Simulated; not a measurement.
Theory: DFT PBE, scalar-relativistic, plane waves, PAW. All cells share a 420 eV cutoff and Γ-centred k meshes spaced about 0.3 Å⁻¹ or finer (0.25 for metals, 2π included). No spin polarisation.

All energies are static (0 K, no zero-point motion).

Compare these two cells of B₃As₅, each relaxed at this level.

1.

```
B As
1.0
     3.45363    0.00000    0.00000
    -1.72682    2.99093    0.00000
     0.00000    0.00000   12.37943
B As
3 5
Direct
  0.00000 0.00000 0.47900
  0.33333 0.66667 0.03154
  0.66667 0.33333 0.25539
  0.66667 0.33333 0.42439
  0.00000 0.00000 0.97517
  0.33333 0.66667 0.20038
  0.00000 0.00000 0.64860
  0.33333 0.66667 0.76704
```

2.

```
B As
1.0
     1.73912    1.00408   12.17723
    -1.73912    1.00408   12.17723
     0.00000   -2.00816   12.17723
B As
3 5
Direct
  0.34226 0.34226 0.34226
  0.75144 0.75144 0.75144
  0.16043 0.16043 0.16043
  0.39950 0.39950 0.39950
  0.98997 0.98997 0.98997
  0.21802 0.21802 0.21802
  0.80870 0.80870 0.80870
  0.59018 0.59018 0.59018
```

Problem. Which form is favoured at zero pressure, and by what margin per atom?

Solution. They are level within the accuracy (5 meV/atom apart, with cell 1 the lower in these runs). Cell 1 has space group P3m1 (No. 156), 16.0 Å³/atom and no gap on its mesh; cell 2 has space group R3m (No. 160), 15.9 Å³/atom and no gap. Counting As atoms around B (those within 1.25 times the shortest such distance or 1.15 times the sum of covalent radii), cell 1 and cell 2 both have B 4. Cell 1 and cell 2 both hold As–As nets. Even the lower one lies +0.14 eV/atom against the reference forms of the elements (uncorrected), so neither is stable at this level. Both come from trial cells of a structure search.

The k mesh leaves some 4 meV/atom of noise in the energy of each metallic cell. No dispersion correction is applied, so the spacing and binding between layers, chains or molecules are poorly described (P3m1, R3m), and this can change margins and order among such cells. With atoms moved at random, cell 1 came back. Cell 2 had no clear such test and can be a saddle point.

Wall time of the runs, where recorded: PBE cell relaxation (2 runs, 8 atoms), 2.4 to 7.4 min each on one thread; PBE phonon run, 6.9 min on 3 threads. They ran on Intel Xeon 6975P-C (Granite Rapids). Launch command of the longest: `dft run input.yaml --threads 1 --pin off --max-ram 2560MiB --backend cpu --events-out ev --progress --plain --runs-dir out`. This isn't a like-for-like benchmark. The hosts were shared, and the program was a development build.
